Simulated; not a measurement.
This run works on a generated trial structure, not on a known crystal.

Input and command of a plane-wave DFT calculation:

```yaml
crystal:
  lattice:
    - [-2.31720111, 3.8808974, 5.27077638]
    - [2.31720111, -3.8808974, 5.27077638]
    - [2.31720111, 3.8808974, -5.27077638]
  atoms:
    - { symbol: Sb, position: [0.87731344, 0.37731344, 0.5] }
    - { symbol: Sb, position: [0.12268656, 0.62268656, 0.5] }
    - { symbol: S, position: [0.22156181, 0.34779778, 0.87376403] }
    - { symbol: S, position: [0.77843819, 0.65220222, 0.12623597] }
    - { symbol: S, position: [0.52596625, 0.65220222, 0.87376403] }
    - { symbol: S, position: [0.47403375, 0.34779778, 0.12623597] }
    - { symbol: S, position: [0.0, 0.0, 0.0] }
basis:
  ecutwfc: 420
kpoints:
  mp_grid: { grid: [3, 3, 3] }
hamiltonian:
  xc: pbe
scf:
  occupations: { method: gaussian, width: 0.15 }
  lower_state_search: "off"
output:
  forces: true
  stress: true
  eigenvalues: true
relax:
  adjacent_minimum: "off"
  f_tol: 0.08
  max_steps: 16
  cell: { stress_tol: 0.8 }
```

```bash
dft run input.yaml --threads 1 --pin off --max-ram 2560MiB --backend cpu --events-out ev --progress --plain --runs-dir out
```

Processor: Intel(R) Xeon(R) Platinum 8259CL CPU @ 2.50GHz (Skylake/Cascade Lake), 1 thread, on a host shared with other jobs.

Q: How long does it run, and how much memory does it take?

A: About 74 s, peak memory 0.56 GiB. It solves 37 bands at 8 k points (after reduction by symmetry) with about 4189 plane waves (on the last cell), in 113 SCF iterations over 17 ionic steps, the closing evaluation included.
